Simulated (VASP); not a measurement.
Runs of VASP 6.6.1 on PtSe2. The cell holds a slab with vacuum, 3 atoms: a = 3.586 Å, b = 3.586 Å, c = 21.115 Å, α = 90.00°, β = 90.00°, γ = 120.00°. The cell was built by a generator and needn't be a form met in nature.

```csv
task,level,potentials or basis,spin,cell,cutoff (eV),dipole correction,largest force (eV/Å),work function (eV)
band structure,r2SCAN,"VASP PAW PBE potentials, release 64 (Pt, Se)",off,"P-6m2, 78.36 Å³/atom",520,yes,0.11,4.83
band structure,PBE+D3(BJ),"VASP PAW PBE potentials, release 64 (Pt, Se)","SOC, no magnetisation","P-6m2, 78.36 Å³/atom",520,yes,(b),4.67
band structure,LDA,"VASP PAW LDA potentials, release 64 (Pt, Se)",off,"P-6m2, 78.36 Å³/atom",520,yes,0.59,5.02
band structure,PBE+D3(BJ),"VASP PAW PBE potentials, release 64 (Pt, Se)",off,"P-6m2, 78.36 Å³/atom",520,yes,-,(a)
```

Alike in all rows: k mesh 12 × 12 × 1; smearing gaussian 0.03 eV.

Q: Fill in the values left out.

A: (a) 4.71; (b) 0.08.

Caveats: the PAW data sets were made with another functional, which shifts forces and pressure a little (some runs).

Run times: 4 timed runs behind this (inputs of 3 atoms) needed 2.7 to 21 min of wall time each, on one MPI rank of Intel Xeon Platinum 8488C (Sapphire Rapids). The hosts were shared, so the times are rough.
